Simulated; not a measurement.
**Forms of Na4IN: one energy to predict**

Computed with an electronic-structure code, DFT PBE, scalar-relativistic, plane waves, PAW. Settings: cutoff 420 eV, Γ-centred meshes spaced at most about 0.3 Å⁻¹, and about 0.25 Å⁻¹ or finer for metals (2π included), Gaussian smearing. No spin polarisation.

Temperature and zero-point effects are left out. Rows are sorted by volume; energies count from the lowest form computed. Coordination counts I or N atoms around Na (for each partner element, those within 1.25 times its shortest distance or 1.15 times the sum of covalent radii, where it is the nearest in units of that sum or under 1.3; a plus sign parts groups by distance over the sum of covalent radii; a slash parts the counts of unlike sites).

| row | form | source | atoms | coordination | V (Å³/atom) | gap on mesh (eV) | ΔE (meV/atom) |
| --- | --- | --- | --- | --- | --- | --- | --- |
| 1 | P4/mmm | invented | 6 | Na 4 | 24.2 | 0 | 27 |
| 2 | R-3m | invented | 6 | Na 3+1/4 | 25.0 | 0 | 0 |
| 3 | P4/mmm | invented | 6 | Na 2/1+4 | 28.8 | 0 | ? |
| 4 | Cmmm | invented | 6 | Na 3 | 30.2 | 0 | 53 |
| 5 | I-4m2 | invented | 6 | Na 2/3 | 32.9 | 0 | 6 |

The cell of row 3:

```cif
data_structure
_symmetry_space_group_name_H-M 'P 1'
_symmetry_Int_Tables_number 1
_cell_length_a 4.6254
_cell_length_b 4.6254
_cell_length_c 8.0835
_cell_angle_alpha 90.000
_cell_angle_beta 90.000
_cell_angle_gamma 90.000
_cell_volume 172.94
loop_
_atom_site_label
_atom_site_type_symbol
_atom_site_fract_x
_atom_site_fract_y
_atom_site_fract_z
_atom_site_occupancy
Na1 Na 0.50000 0.00000 0.00000 1
Na2 Na 0.00000 0.50000 0.00000 1
Na3 Na 0.00000 0.00000 0.28700 1
Na4 Na 0.00000 0.00000 0.71300 1
I1 I 0.50000 0.50000 0.50000 1
N1 N 0.00000 0.00000 0.00000 1
```

Q: How far above the lowest form does the open row lie?

A: 22 meV/atom, which puts it above row 5 and level, within the accuracy, with row 1. Counting I or N atoms around Na, row 3 has Na 2/1+4 and the lowest form (row 2) has Na 3+1/4.

An observed structure of this formula, if there is one, may be missing.

The k mesh leaves some 4 meV/atom of noise in the energy of each metallic cell. Spin–orbit coupling, which can matter for I, is left out. Cells relaxed within their symmetry can be saddle points. Some types were kept out of the candidates beforehand, so the set may lack a known form.
